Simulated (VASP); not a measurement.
# MgS: RPA energy

MgS, Fm-3m (no. 225), 2 atoms in the cell. PBE, RPA; PAW potentials S_GW, Mg_GW (PBE set).

Procedure: four steps.

## Input

INCAR.step1:
```
SYSTEM = MgS
ISMEAR = 0
SIGMA = 0.05
EDIFF = 1E-8
PREC = Accurate
LASPH = .True.
LREAL = .False.
LCHARG = .False.
ENCUT = 300
GGA = PE
LWAVE = .True.
ALGO = Normal
```

INCAR.step2:
```
SYSTEM = MgS
ISMEAR = 0
SIGMA = 0.05
EDIFF = 1E-8
PREC = Accurate
LASPH = .True.
LREAL = .False.
LCHARG = .False.
ENCUT = 300
GGA = PE
ALGO = Eigenval
NELM = 1
LWAVE = .False.
PRECFOCK = Fast
LHFCALC = .True.
AEXX = 1.0
ALDAC = 0.0
AGGAC = 0.0
HFRCUT = -1
```

INCAR.step3:
```
SYSTEM = MgS
ISMEAR = 0
SIGMA = 0.05
EDIFF = 1E-8
PREC = Accurate
LASPH = .True.
LREAL = .False.
LCHARG = .False.
ENCUT = 300
GGA = PE
ALGO = Exact
NELM = 1
NBANDS = 432
LWAVE = .True.
```

INCAR.step4, as INCAR.step3 but for:
```
- ALGO = Exact
- NELM = 1
- LWAVE = .True.
+ ALGO = ACFDT
+ NOMEGA = 12
+ LWAVE = .False.
+ PRECFOCK = Fast
+ ESF_SPLINES = .True.
```

KPOINTS:
```
k-points
0
Gamma
  3 3 3
```

POSCAR:
```
MgS
1.0
    0.0000000000      2.6016500000      2.6016500000
    2.6016500000      0.0000000000      2.6016500000
    2.6016500000      2.6016500000      0.0000000000
S Mg
1 1
Direct
    0.5000000000      0.5000000000      0.5000000000
    0.0000000000      0.0000000000      0.0000000000
```

Commands (each step's output is kept before the next begins):
```
cat potpaw_PBE.64/S_GW/POTCAR potpaw_PBE.64/Mg_GW/POTCAR > POTCAR
cp INCAR.step1 INCAR
mpirun -np 4 vasp_std > vasp.out
cp INCAR.step2 INCAR
mpirun -np 4 vasp_std > vasp.out
cp INCAR.step3 INCAR
mpirun -np 4 vasp_std > vasp.out
cp INCAR.step4 INCAR
mpirun -np 4 vasp_std > vasp.out
```

## Result

- RPA correlation energy, extrapolated (eV): -12.010
- RPA correlation energy without the interpolated long-wave part (eV): -11.866
- Correlation energy at the largest cutoff (eV): -11.290
- Total energy with exact exchange and no correlation (eV): -13.799
- Total energy in the RPA (eV): -25.809

Correlation energy against the response cutoff (eV per cell); the program extrapolates from these:

| ENCUTGW (eV) | Correlation energy |
|---|---|
| 200 | -11.29 |
| 190.5 | -11.24 |
| 181.4 | -11.18 |
| 172.8 | -11.11 |
| 164.5 | -11.04 |
| 156.7 | -10.97 |
| 149.2 | -10.89 |
| 142.1 | -10.81 |

The starting orbitals have a gap of 3.67 eV on the mesh.

Limits: The cell's absolute correlation energy isn't converged; only differences at like settings carry meaning.

VASP 6.6.1 took 22 s on 4 cores (Intel Xeon Platinum 8488C (Sapphire Rapids)), a shared host.
